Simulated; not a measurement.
# ZrO2 (fluorite): other levels of theory at one geometry, part 3 of 3

Task: rerun one cell of ZrO2 (fluorite) with changes to the functional and spin–orbit coupling, and weigh what each level gives against its time.

unnamed code; DFT at several levels, plane waves, PAW. The steps go on from the part before.

### 6 HSE06

The input, input.yaml:

```yaml
crystal:
  lattice:
    - [0.0, 2.5579054395, 2.5579054395]
    - [2.5579054395, 0.0, 2.5579054395]
    - [2.5579054395, 2.5579054395, 0.0]
  atoms:
    - { symbol: Zr, position: [0.0, 0.0, 0.0] }
    - { symbol: O, position: [0.25, 0.25, 0.25] }
    - { symbol: O, position: [0.75, 0.75, 0.75] }
basis:
  ecutwfc: 420
  ecutrho_ratio: 4
kpoints:
  mp_grid: { grid: [6, 6, 6] }
hamiltonian:
  xc: hse06
scf:
  occupations: { method: gaussian, width: 0.05 }
output:
  forces: true
  stress: true
  eigenvalues: true
  populations: true
  write_density: true
  write_potential: true
  elf: true
  volumetric_format: npy
```

Launch:

```console
$ dft run input.yaml --threads 2 --pin off --max-ram 2662MiB --backend cpu --events-out ev --progress --plain --runs-dir out
```

Log:

```text
Warning: output.stress: scf.convergence.dr2_threshold = 1e-7 eV (the SCF's general default) is looser than the 3e-10 eV advised for a printed stress (1e-10 eV for each atom of the cell: 3). What an SCF threshold leaves in a stress goes as its square root, and in the free energy as the threshold itself, and one threshold admits the most on a small cell: of the crystals measured, under no hybrid functional and no lock of the moments, on runs that ended without the residual-converged pass, on stresses that held no estimate of that error, the worst erred by over 100 MPa in a component at 1e-7 eV an atom and by under 5 at 1e-10. Set scf.convergence.dr2_threshold to 3e-10 eV or tighter. The threshold is an SCF's pass mark: one that does not reach it within its budget of iterations ends unconverged, or closes short of it on a stop that the run arms, and scf.convergence.dr2_threshold's page says what that costs each kind of run
Warning: output.stress: scf.exx.energy_threshold = 1e-6 eV is looser than the 3e-8 eV advised for a stress under a hybrid functional (1e-8 eV for each atom of the cell: 3). Every SCF of the exchange loop can meet its threshold on dr2 while the loop round them stops early: no threshold on dr2 bounds what that leaves in the stress. Set scf.exx.energy_threshold to 3e-8 eV or tighter. The threshold is the loop's pass mark: a loop that does not reach it within its budget of cycles ends unconverged, and scf.exx.energy_threshold's page has the law
Warning: RAYON_NUM_THREADS=2 ignored (pool sized by the plan → 2); use --threads N
Engine: dft, aarch64-unknown-linux-gnu
Pseudopotentials: kind: paw
Pseudopotential: Zr, paw, valence charge 12, recommended cutoff 420 eV (normal), Zr.paw
Pseudopotential: O, paw, valence charge 6, recommended cutoff 420 eV (normal), O.paw
Functional definition: HSE06
  parameter a = 0.25
  parameter omega = 0.11/bohr
  exchange = pbe_x - a*pbe_x_sr(omega) + a*exact_x_sr(omega)
  correlation = pbe_c
Crystal: 3 atoms, lattice volume = 33.472 Å³
Basis set: ecut = 420 eV, 645 PW (Γ), exchange–correlation on 50×50×50 points (8 copies of the dense FFT grid, shifted against one another)
Bands: 16, of which v1, the nominal top of the filled ones, is band 12 counted from 1 (11 counted from 0)
Symmetry: 48 space group operations
Space group: Fm-3m (ITA 225), of the structure as read, at distance tolerance 3.2e-5 Å
k-points: 16 of 216
Non-local potential: Zr, projectors of the file, l = 0: 3, l = 1: 2, l = 2: 2, l = 3: 2
Non-local potential: O, projectors of the file, l = 0: 2, l = 1: 2, l = 2: 1
PAW form: soft (Blöchl's): semilocal exchange-correlation on the pseudo side does not see the compensation charge
PAW frozen core: Zr, regenerated for the run's functional, and the local potential with it (the file was generated under x = pbe(κ = 0.804, μ = 0.2195149727645171), c = pbe(β = 0.06672455060314922))
PAW frozen core: O, regenerated for the run's functional, and the local potential with it (the file was generated under x = pbe(κ = 0.804, μ = 0.2195149727645171), c = pbe(β = 0.06672455060314922))
PAW one-centre angular grid: Zr, 590 points (default); XC on 64 Gauss nodes
PAW one-centre angular grid: O, 110 points (default); XC on 96 Gauss nodes
Initial density: superposition of atomic densities (neutral atoms: chi_scale 0, normalization atom), corrected by the library's trained network
Initial wavefunctions: pseudopotential atomic-orbital guess
Functional: x = pbe(κ = 0.804, μ = 0.2195149727645171), c = pbe(β = 0.06672455060314922), warm-up for x = pbe(κ = 0.804, μ = 0.2195149727645171) + 0.25 (exact − pbe) at short range (hse, ω = 0.20786987370883472 Å⁻¹), c = pbe(β = 0.06672455060314922); HSE06 as pw.x's `hse` composes it (authors' and Libxc's form: `xc: wpbeh`)
SCF iter   1: F=—  HF=-5323.821524 eV  |F-HF|=—  |Δ(HF+E_count)|=         —  Δρ=2.83e-3  dr2=2.14e-3  ethr=1.77e-3  ⟨swp⟩=5.4  Hψ=1087  notcnv=0
preconditioner: auto → none  [insulator: Δε(μ)=3.362 eV  Ē_g=17.160 eV  σ=0.050 eV  W_gap=1.00  n_scr=14 (ndim 8)  ℏωp=30.1 eV  f_vac=0.025  D(μ)=0.00/eV (n_scr^D=0)]
SCF iter   2: F=—  HF=-5323.821706 eV  |F-HF|=—  |Δ(HF+E_count)|=   1.82e-4  Δρ=1.98e-3  dr2=1.11e-3  ethr=8.92e-6  ⟨swp⟩=4.2  Hψ=773  notcnv=0  defer=1
iter 3 solved again at ethr=1.28e-7 eV; its pass at ethr=4.64e-6 eV (dr2=3.07e-5 eV) is discarded
SCF iter   3: F=-5323.821489 eV  HF=-5323.821465 eV  |F-HF|=2.39e-5  |Δ(HF+E_count)|=   2.41e-4  Δρ=6.12e-4  dr2=3.26e-5  ethr=1.28e-7  ⟨swp⟩=2.8  Hψ=1022  notcnv=0
SCF 1 stopped early in 3 iterations: F = -5323.821489 eV  dr2 = 3.26e-5
Initial density: handed on by an earlier stage of this run
Initial wavefunctions: those handed on with the density
Functional: x = pbe(κ = 0.804, μ = 0.2195149727645171) + 0.25 (exact − pbe) at short range (hse, ω = 0.20786987370883472 Å⁻¹), c = pbe(β = 0.06672455060314922); HSE06 as pw.x's `hse` composes it (authors' and Libxc's form: `xc: wpbeh`)
Exchange kernel: α = 0.2500, screened, ω = 0.2079 Å⁻¹, Wigner–Seitz truncation, v(0) = 1045.7879 eV·Å³, q-mesh 6×6×6, nearest image of the exchange supercell L = 21.70 Å, pair-density grid 15×15×15, without the augmentation charges, whose exchange is taken in its separable form by FFT convolution over the k-point mesh (sized by the pseudopotential files, 20×20×20 at the most), smooth part of the exact exchange by density-matrix convolution
Frozen-core exchange: fock
SCF iter   1: F=—  HF=-5326.019493 eV  |F-HF|=—  |Δ(HF+E_count)|=         —  Δρ=1.47e-2  dr2=1.16e-1  ethr=1.36e-6  ⟨swp⟩=6.0  Hψ=1240  notcnv=0
preconditioner: auto → none  [insulator: Δε(μ)=5.287 eV  Ē_g=19.782 eV  σ=0.050 eV  W_gap=1.00  n_scr=14 (ndim 8)  ℏωp=30.1 eV  f_vac=0.025  D(μ)=0.00/eV (n_scr^D=0)]
SCF iter   2: F=—  HF=-5325.987448 eV  |F-HF|=—  |Δ(HF+E_count)|=   3.20e-2  Δρ=1.16e-2  dr2=2.40e-2  ethr=1.36e-6  ⟨swp⟩=5.7  Hψ=1079  notcnv=0
SCF iter   3: F=—  HF=-5325.993120 eV  |F-HF|=—  |Δ(HF+E_count)|=   5.67e-3  Δρ=4.03e-3  dr2=3.46e-3  ethr=1.36e-6  ⟨swp⟩=5.0  Hψ=834  notcnv=0
SCF iter   4: F=—  HF=-5325.991841 eV  |F-HF|=—  |Δ(HF+E_count)|=   1.28e-3  Δρ=1.72e-3  dr2=6.93e-4  ethr=1.36e-6  ⟨swp⟩=4.0  Hψ=693  notcnv=0
SCF iter   5: F=—  HF=-5325.991657 eV  |F-HF|=—  |Δ(HF+E_count)|=   1.84e-4  Δρ=2.21e-4  dr2=2.27e-4  ethr=1.36e-6  ⟨swp⟩=3.2  Hψ=479  notcnv=0
SCF iter   6: F=—  HF=-5325.993479 eV  |F-HF|=—  |Δ(HF+E_count)|=   1.82e-3  Δρ=1.59e-3  dr2=7.69e-4  ethr=2.90e-8  ⟨swp⟩=5.2  Hψ=935  notcnv=0
SCF iter   7: F=-5325.993247 eV  HF=-5325.993249 eV  |F-HF|=2.03e-6  |Δ(HF+E_count)|=   2.30e-4  Δρ=3.87e-5  dr2=5.84e-6  ethr=2.90e-8  ⟨swp⟩=5.0  Hψ=881  notcnv=0
SCF 2 stopped early in 7 iterations: F = -5325.993247 eV  dr2 = 5.84e-6
hybrid outer 1: dexx = +1.536e-2 eV, tail = 2.30e-5 eV
Exchange kernel: α = 0.2500, screened, ω = 0.2079 Å⁻¹, Wigner–Seitz truncation, v(0) = 1045.7879 eV·Å³, q-mesh 6×6×6, nearest image of the exchange supercell L = 21.70 Å, pair-density grid 15×15×15, without the augmentation charges, whose exchange is taken in its separable form by FFT convolution over the k-point mesh (sized by the pseudopotential files, 20×20×20 at the most), smooth part of the exact exchange by density-matrix convolution
Frozen-core exchange: fock
SCF iter   1: F=—  HF=-5325.993194 eV  |F-HF|=—  |Δ(HF+E_count)|=         —  Δρ=1.58e-4  dr2=8.04e-6  ethr=4.78e-7  ⟨swp⟩=3.4  Hψ=615  notcnv=0
preconditioner: auto → none  [insulator: Δε(μ)=4.932 eV  Ē_g=19.632 eV  σ=0.050 eV  W_gap=1.00  n_scr=14 (ndim 8)  ℏωp=30.1 eV  f_vac=0.028  D(μ)=0.00/eV (n_scr^D=0)]
SCF iter   2: F=—  HF=-5325.993192 eV  |F-HF|=—  |Δ(HF+E_count)|=   2.30e-6  Δρ=2.15e-5  dr2=1.69e-7  ethr=3.27e-8  ⟨swp⟩=3.2  Hψ=539  notcnv=0
SCF iter   3: F=—  HF=-5325.993193 eV  |F-HF|=—  |Δ(HF+E_count)|=   8.99e-7  Δρ=1.97e-5  dr2=1.29e-7  ethr=2.69e-10  ⟨swp⟩=4.4  Hψ=768  notcnv=0
SCF iter   4: F=-5325.993193 eV  HF=-5325.993193 eV  |F-HF|=1.20e-9  |Δ(HF+E_count)|=   3.67e-8  Δρ=2.58e-6  dr2=2.50e-9  ethr=2.69e-10  ⟨swp⟩=4.0  Hψ=598  notcnv=0
SCF 3 converged in 4 iterations: F = -5325.993193 eV  dr2 = 2.50e-9
  Residual-converged pass: ⟨swp⟩=3.0  Hψ=548  notcnv=0  max |occ|·‖R‖ = 2.4e-6 eV (tolerance 2.4e-6 eV)  dr2=2.60e-9  dr2_onsite=1.67e-10  max |Δocc| = 0.0e0
hybrid outer 2: dexx = +1.015e-6 eV, tail = 9.80e-9 eV, Δε = 1.26e-3 eV (about 2.65e-5 eV left of the loop's levels)
hybrid SCF converged: 2 outer / 11 inner (+3 warm-up), last move |dexx| = 1.01e-6 eV, tail = 9.80e-9 eV
Stability not checked: this state was not tested for a lower state beside it, because the functional holds exact exchange (a hybrid, or Hartree-Fock), whose exchange loop this test does not read (fock_operator; see scf.lower_state_search)
Free energy (F): -5325.993193 eV
Frozen-core exchange: fock
Harris-Foulkes:  -5325.993193 eV  (|F-HF|=1.20e-9)
Internal energy: -5325.993193 eV  (E = F + TS)
E sigma→0 (E₀):  -5325.993193 eV
Fermi energy:    13.377240 eV
--- Per-component energies (eV) ---
  E_band       = -114.070498
  E_kinetic    = 687.610881
  E_local      = -1147.645408  (includes V_loc(G=0)·N_el)
  E_nonlocal   = 167.302310
  E_hartree    = 378.783097
  E_xc         = -249.978381
  E_vxc        = -304.278196  (∫ρ·V_xc dr)
  E_exx        = -70.806291  (= α·E_x^exact, valence–valence)
  E_paw        = -3261.593901  (= ΣΔE_a)
  E_vpaw       = -133.019281  (= ΣTr[D̂ρ^β])
  E_aug_tail   = 0.004944  (compensation charges beyond the density's cutoff)
  E_ewald      = -1829.223026
  E_core_change = -0.447419  (= ΣΔE_core)
  E_smearing   = -0.000000  (= −TS)
  E_closure    = 0.000001  (closes the sum)
  Σ components = -5325.993193   (vs F -5325.993193, Δ=0.00e0)
--- Forces (eV/Å), atoms counted from 1 ---
  atom   1  Zr    -0.00000000     0.00000000     0.00000000
  atom   2  O      0.00000000    -0.00000000     0.00000000
  atom   3  O     -0.00000000     0.00000000     0.00000000
  max |Σ_I F_I| component: 1.88e-18 eV/Å
--- Stress (GPa, compression-positive) ---
       -6.742602      -0.000000       0.000000
        0.000000      -6.742602       0.000000
        0.000000      -0.000000      -6.742602
  P = ⅓ Tr σ = -6.7426 GPa (-67.426 kbar)
--- Band table (eV; the first three rows and the last of 16) ---
  k-point 0: bands = ["-40.1039", "-16.4969", "-16.4969", "-16.4969", "-8.9164", "-6.2607", "5.3518", "5.3518", "5.3518", "10.3287", "10.3287", "10.3287", "15.8413", "15.8413", "18.9042", "22.0339"]
  k-point 1: bands = ["-40.0919", "-16.7088", "-16.5169", "-16.5169", "-8.5244", "-6.5182", "5.6278", "5.6278", "6.1000", "9.6928", "9.8973", "9.8973", "16.2726", "16.2726", "19.5445", "21.2753"]
  k-point 2: bands = ["-40.0677", "-17.0884", "-16.5567", "-16.5567", "-7.9584", "-6.7424", "6.1950", "6.1950", "7.5380", "8.6618", "9.2936", "9.2936", "16.6125", "16.6125", "18.7158", "21.1385"]
  k-point 15: bands = ["-40.0395", "-17.1762", "-16.8621", "-16.6957", "-7.2805", "-6.8573", "5.2422", "6.6446", "7.9048", "8.8236", "9.4370", "10.7555", "16.6773", "17.2665", "18.4575", "19.1406"]
--- Löwdin populations: 3 sites ---
  site symbol       q [e]
     0     Zr     10.3550
     1      O      6.7639
     2      O      6.7639
  spilling = 0.004880 (of n_electrons = 24.000000)
```

It took 17 s on 2 threads of Arm Neoverse V1, shared host; peak memory 1.1 GiB.

Read off: volume 11.157 Å³/atom, pressure -6.74 GPa, gap on the mesh 4.93 eV.

Axes a, b and c in the maps are those of this run's conventional cell (a, b, c = 5.116, 5.116, 5.116 Å).

Density in a lattice plane of the grid's cell (edges 5.12 and 5.12 Å, at 0.250 of the third edge), which holds O.

Ten even steps from '0' (0.12 e/Å³) to '9' (7.06 e/Å³):
```
000000000000000000000000
000001110000000001110000
000013331000000013331000
000146864100000146864100
000258985200000258985200
000146864100000146864100
000013331000000013331000
000001110000000001110000
000000000000000000000000
000000000000000000000000
000000000000000000000000
000001110000000001110000
000013331000000013331000
000146864100000146864100
000258985200000258985200
000146864100000146864100
000013331000000013331000
000001110000000001110000
000000000000000000000000
000000000000000000000000
```
Columns run along the first of these edges and rows up along the second, over one cell in 24 and 20 even steps from the bottom left corner. Atoms in the plane (fractional): O at (0.25, 0.25), O at (0.75, 0.75), O at (0.25, 0.75), O at (0.75, 0.25).

ELF in the same plane.

Values, 12 rows by 12 columns:
```
0.04 0.17 0.53 0.64 0.52 0.17 0.04 0.17 0.52 0.64 0.52 0.17
0.07 0.52 0.81 0.75 0.81 0.52 0.07 0.53 0.81 0.75 0.81 0.52
0.08 0.64 0.75 0.37 0.75 0.64 0.08 0.64 0.75 0.37 0.75 0.64
0.07 0.52 0.81 0.75 0.81 0.53 0.07 0.52 0.81 0.75 0.81 0.52
0.04 0.17 0.52 0.64 0.52 0.17 0.04 0.17 0.52 0.64 0.53 0.17
0.03 0.04 0.07 0.08 0.07 0.04 0.03 0.04 0.07 0.08 0.07 0.04
0.04 0.17 0.52 0.64 0.52 0.17 0.04 0.17 0.53 0.64 0.52 0.17
0.07 0.53 0.81 0.75 0.81 0.52 0.07 0.52 0.81 0.75 0.81 0.52
0.08 0.64 0.75 0.37 0.75 0.64 0.08 0.64 0.75 0.37 0.75 0.64
0.07 0.52 0.81 0.75 0.81 0.52 0.07 0.52 0.81 0.75 0.81 0.53
0.04 0.17 0.52 0.64 0.53 0.17 0.04 0.17 0.52 0.64 0.52 0.17
0.03 0.04 0.07 0.08 0.07 0.04 0.03 0.04 0.07 0.08 0.07 0.04
```
Columns run along the first of these edges and rows up along the second, over one cell in 12 and 12 even steps from the bottom left corner. Atoms in the plane (fractional): O at (0.25, 0.25), O at (0.75, 0.75), O at (0.25, 0.75), O at (0.75, 0.25).

Both are smooth fields of the valence electrons: close to the nuclei they are not physical.

Maxima of ELF outside the ion cores: 0.84 in the shell around O, 0.6 Å from O.

ELF in the plane through atom 1 (Zr) and two of its nearest O neighbours, 7.2 Å on a side, that atom in the middle and its first bond to the right.

Ten even steps from ' ' (0.00) to '@' (0.82):
```
@@@@##--..            ::**@@@@@@@@**..::%%@@@@@@**
==--::..      ..====--....--**##++--    ..--------
==##@@%%**....++%%@@@@%%==........        ::++##@@
@@%%**%%@@++::%%@@##%%@@@@++..          ::**@@@@##
@@##..++@@**::@@@@++==@@@@**..          ::##@@%%==
%%@@%%@@%%--..**@@@@@@@@%%--              --%%@@@@
..==++++--......==****==::        ..----::..::++##
  ..::++##%%**--  ..--**####--  ..++%%@@%%**::....
  ==%%@@@@%%@@%%::--@@@@##@@@@--::%%@@%%@@@@%%--  
..++@@@@++==@@@@--++@@**  **@@++--@@@@==++@@@@++..
  --%%@@@@%%@@%%::--@@@@##@@@@--::%%@@%%@@@@%%==  
....::**%%@@%%++..  --####**--..  --**%%##++::..  
##++::..::----..        ::==****==......--++++==..
@@@@%%--              --%%@@@@@@@@**..--%%@@%%@@%%
==%%@@##::          ..**@@@@==++@@@@::**@@++..##@@
##@@@@**::          ..++@@@@%%##@@%%::++@@%%**%%@@
@@##++::        ........==%%@@@@%%++....**%%@@##==
--------..    --++##**--....--====..      ..::--==
**@@@@@@%%::..**@@@@@@@@**::            ..--##@@@@
```
Atoms in the plane (Å from the middle): O (0.7, -2.1), O (-2.2, 0.0), Zr (3.0, -2.1), O (2.2, 0.0), Zr (0.0, 0.0), O (-0.7, 2.1), Zr (-3.0, 2.1).

### 7 The ladder

This closing draws on all 3 parts.

| level | mesh | gap on the mesh (eV) | gap less HSE06's (eV) | pressure (GPa) | time |
| --- | --- | --- | --- | --- | --- |
| PBE | 12×12×12 | 3.32 | -1.61 | 0.0 | 11 s* |
| LDA | 12×12×12 | 3.21 | -1.72 | -12.9 | 1.3 s |
| PBEsol | 12×12×12 | 3.25 | -1.68 | -7.3 | 1.4 s |
| PBE+SOC | 12×12×12 | 3.32 | -1.61 | 0.0 | 9.3 s* |
| r²SCAN | 12×12×12 | 3.84 | -1.09 | -3.9 | 3.5 s |
| HSE06 | 6×6×6 | 4.93 | 0 | -6.7 | 17 s |

Times are on 2 threads of Arm Neoverse V1, shared host. * Includes bands or densities of states.

The pressure runs from -12.9 GPa (LDA) to 0.0 GPa (PBE); a negative pressure means that level wants a smaller cell, a positive one a larger cell. The gap is widest with HSE06 (4.93 eV) and narrowest with LDA (3.21 eV). Spin–orbit coupling alone moves the gap by +0.00 eV. Taking HSE06 as the top rung, r²SCAN comes nearest in gap (-1.09 eV) at 6.8 s of CPU time against 29 s; the meshes differ, and the hybrid has no spin–orbit coupling. Total energies of different levels have different zeros and can't be compared.
